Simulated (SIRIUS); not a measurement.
Runs of SIRIUS 7.10.0 on SiC. It takes space group P2_1/m (No. 11, monoclinic). Conventional cell: a = 2.975 Å, b = 4.208 Å, c = 4.977 Å, α = 90.00°, β = 106.38°, γ = 90.00°. Around Si (site symmetry m) lie 7 C at 2.53 to 2.70 Å. Around C (site symmetry m) lie 7 Si at 2.53 to 2.70 Å and 2 C at 2.74 Å. The cell was built by a generator and needn't be a form met in nature.

| level | gap on the mesh (eV) | pressure (GPa) | largest force (eV/Å) |
| --- | --- | --- | --- |
| PBEsol | none | -29.2 | 1.33 |
| HCTH407 | none | -27.5 | (a) |
| EV93PW91 | none | (b) | 1.39 |
| PBE | none | -26.4 | 1.35 |
| BLYP | none | -18.6 | (c) |
| RPBE | none | -25.4 | 1.36 |
| PW91 | none | -25.6 | 1.36 |
| revPBE | none | -25.7 | 1.36 |
| AM05 | none | -30.1 | 1.32 |
| BP86 | none | -24.3 | (d) |
| LDA | none | -29.3 | 1.33 |

Alike in all rows: task single point; potentials or basis PseudoDojo 0.4.1 PBE standard (scalar relativistic); no spin polarisation; cell as given; k mesh 5 × 3 × 3; cutoff (eV) 1127; smearing fermi-dirac 0.05 eV; the mesh is coarse, so values aren't converged.

Estimate the missing entries.

(a) 1.34; (b) -21.4; (c) 1.42; (d) 1.38.

Caveats: all runs use coarse meshes; the potentials were made for another functional, which shifts forces and pressure (some runs); the pressure on the cell as given is tens of GPa (some runs); the potentials were made for a functional far from this one (some runs); forces of over 1 eV/Å show positions far from the minimum, so gaps and moduli don't describe the material at rest (some runs).

A gap of «none» marks a metal or a gap under the smearing width.

Run times: 11 timed runs behind this (inputs of 4 atoms) needed 33 to 34 s of wall time each (median 34 s), on one thread of Arm Neoverse V1. For example: LDA single point, 33 s; BLYP single point, 34 s; AM05 single point, 34 s; PW91 single point, 34 s; revPBE single point, 34 s; PBEsol single point, 34 s. The times give a sense of scale, and aren't a controlled comparison. The hosts were shared with other jobs, which can slow a run.
